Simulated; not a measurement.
Forms of Si₂P₃: one energy to predict

Method: DFT PBE, scalar-relativistic, plane waves, PAW. All cells share a 420 eV cutoff and Γ-centred k meshes spaced about 0.3 Å⁻¹ or finer (0.25 for metals, 2π included). No spin polarisation.

Temperature and zero-point effects are left out. Rows are sorted by volume; energies count from the lowest form computed. Coordination counts P atoms around Si (those within 1.25 times the shortest such distance or 1.15 times the sum of covalent radii; a plus sign parts nearer from farther groups; the shortest distance is added where it is long for a bond; a slash parts the counts of unlike sites).

```tsv
row	form	source	atoms	coordination	V (Å³/atom)	gap on mesh (eV)	ΔE (meV/atom)
1	tetradymite type, R-3m	invented	5	Si 6	15.5	0	168
2	R3m	invented	5	Si 4/6	16.8	0	139
3	Imm2	invented	5	Si 4	20.2	0	?
4	P-3m1	invented	10	Si 3/3+3 from 3.9 Å	24.0	0.15	137
5	P-3m1	invented	10	Si 3	24.2	1.10	0
```

The cell of row 3:

```
Si P
1.0
    -1.72709    5.45188    2.68064
     1.72709   -5.45188    2.68064
     1.72709    5.45188   -2.68064
Si P
2 3
Cartesian
  0.0000 3.6388 0.0393
  0.0000 7.2650 0.0393
  0.0000 1.7060 1.2735
  1.7271 3.7458 -1.4071
  0.0000 5.4519 1.3952
```

Question: Estimate the missing energy, and say where the row ranks.

Answer: 106 meV/atom, which puts it above row 5 and below row 4. Counting P atoms around Si, row 3 has Si 4 and the lowest form (row 5) has Si 3. The lowest form (row 5) holds Si–Si pairs (shortest 2.35 Å) and P–P nets (shortest 2.35 Å); in row 3 the shortest Si–Si distance is 3.45 Å and the shortest P–P distance is 3.41 Å.

An observed structure of this formula, if there is one, may be missing.

Weakly bound directions are ill-defined at this level, which has no dispersion term (P-3m1 at 24.2 Å³/atom, P-3m1 at 24.0 Å³/atom, R3m), and this can change margins and order among such cells. Kohn–Sham gaps at this level usually fall short of measured ones. In Imm2, R3m, R-3m an odd number of electrons in the primitive cell allows no gap without spin; a larger cell or a magnetic state could open one. Cells relaxed within their symmetry can be saddle points. Some structure types and database cells were kept out of the candidates from the start, so a known form may be missing.

Wall time of the runs, where recorded: PBE cell relaxation (10 runs, 5 to 10 atoms), 24 s to 5.5 min each on one thread; PBE phonon run, 21 min on 3 threads. They ran on Intel Xeon at 2.5 GHz (Skylake/Cascade Lake). Launch command of the longest: `dft run input.yaml --threads 3 --pin off --max-ram 7680MiB --backend cpu --events-out ev --progress --plain --runs-dir out`. This isn't a like-for-like benchmark. The hosts were shared with other jobs. The program was a development build.
